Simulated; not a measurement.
ZnBr₂ built on the 3R-MoS2 prototype, relaxed with r2SCAN+rVV10, was run under altered settings. All numbers are computed, without spin polarisation but where a row says otherwise.

```
CELL_PARAMETERS angstrom
1.81405 1.04734 6.54745
-1.81405 1.04734 6.54745
0.00000 -2.09468 6.54745
ATOMIC_POSITIONS crystal
Zn 0.00000 0.00000 0.00000
Br 0.41644 0.41644 0.41644
Br 0.25023 0.25023 0.25023
```

The base run's other keys:
```yaml
kpoints:
  mp_grid: { grid: [6, 6, 6] }
hamiltonian:
  xc: pbe
scf:
  occupations: { method: fixed }
  n_extra_bands: 4
```

It takes 7 iterations with 1443 plane waves at 420 eV and 32 k points, and leaves a mean stress of +2.47 GPa. The gap over this mesh is 2.306 eV.

Outcomes, with energy and stress as changes against the base:
```
                               setting            outcome  ΔF (meV/atom)  Δ mean stress (GPa)  gap on the mesh (eV)  iterations
                    basis.ecutwfc: 600          converged           -1.4                -0.01                 2.307           7
       scf.mixing.preconditioner: none          converged            0.0                 0.00                 2.306           7
             scf.occupations: cold 0.2          converged            0.0                 0.00                 2.306           7
                     basis.ecutwfc: 80      not converged              –                    –                     –          14
kpoints.mp_grid.shift: [0.5, 0.5, 0.5]          converged            0.0                 0.00                 2.394           7
                basis.ecutrho_ratio: 8          converged            0.0                 0.00                 2.306           7
       kpoints.mp_grid.grid: [0, 4, 4]            refused              –                    –                     –           –
                basis.ecutrho_ratio: 2  converged, warned           -4.4                +0.19                 2.306           7
                         accuracy: low          converged            0.0                 0.00                 2.306           7
       kpoints.mp_grid.grid: [1, 1, 8]  converged, warned          +1192               +11.91                 2.080           8
scf.occupations: methfessel_paxton 0.5          converged            0.0                 0.00                 2.306           6
                  scf.n_extra_bands: 1          converged            0.0                 0.00                 2.306           6
                  hamiltonian.xc: pw91            refused              –                    –                     –           –
                  hamiltonian.xc: b3pw            refused              –                    –                     –           –
```
A dash marks a value that wasn't obtained or can't be compared. Stress is positive in compression. Its mean hides that meshes of lower symmetry stress the axes unequally.

- basis.ecutwfc: 600. 2499 plane waves in place of 1443. The free energy moves by -1.4 meV an atom, the mean stress by -0.01 GPa and the gap on the mesh by +0.001 eV (to 2.307). The base cutoff was converged to that degree.
- basis.ecutwfc: 80. The iterations end on a state that fails one of the program's checks, so there is no result. Error: refused after 14 iterations: one_centre_occupation = 2.88e0 (threshold 2.00e0); read on the Zn atom at site 0 (counted from 0), in its partial waves of l = 0. The loop had accepted its state. The figure is how many electrons the atom's PAW partial-wave expansion lays in one spin orbital inside its sphere. […]
- kpoints.mp_grid.shift: [0.5, 0.5, 0.5]. The free energy moves by 0.0 meV an atom, the mean stress by 0.00 GPa and the gap on the mesh by +0.088 eV (to 2.394). The gap changes mostly because other points are sampled; a mesh that misses a band edge overestimates it.
- kpoints.mp_grid.grid: [0, 4, 4]. The input is refused before any iteration. Error: invalid value for `kpoints.mp_grid.grid`: each dimension must be in 1..=255
- basis.ecutrho_ratio: 2. The free energy moves by -4.4 meV an atom, the mean stress by +0.19 GPa and the gap on the mesh by 0.000 eV (to 2.306). A density grid this coarse aliases the density, so the change is an error. Warned: cutoff below recommended.
- kpoints.mp_grid.grid: [1, 1, 8]. The free energy moves by +1192 meV an atom, the mean stress by +11.91 GPa and the gap on the mesh by -0.226 eV (to 2.080). The mesh breaks the crystal's symmetry, so the stress, and any force that symmetry no longer fixes, lose it too. The mesh is too coarse. Warned: symmetry narrowed by mesh.
- hamiltonian.xc: pw91. It is rejected at once. Error: YAML parse error: line 13 column 7: hamiltonian.xc: unknown variant `pw91`, expected one of […]
- hamiltonian.xc: b3pw. It is rejected at once. Error: YAML parse error: line 13 column 7: hamiltonian.xc: unknown variant `b3pw`, expected one of […]

Within 1 meV an atom, 0.1 GPa and 0.005 eV of the base stay: scf.mixing.preconditioner: none; scf.occupations: cold 0.2; basis.ecutrho_ratio: 8; accuracy: low; scf.occupations: methfessel_paxton 0.5; scf.n_extra_bands: 1.

Spin-orbit coupling is left out.

Run times: 12 of the runs behind this (inputs of 3 atoms; 1 unconverged or failed) lasted 3.4 to 9 s of wall time each (median 6.9 s), on 4 threads (processor not recorded). For example: PBE single point, 8 s. Launch command: `dft run input.yaml --threads 4 --pin off --max-ram 3686MiB --backend cpu --events-out ev --progress --plain --runs-dir out`. The program was a development build.
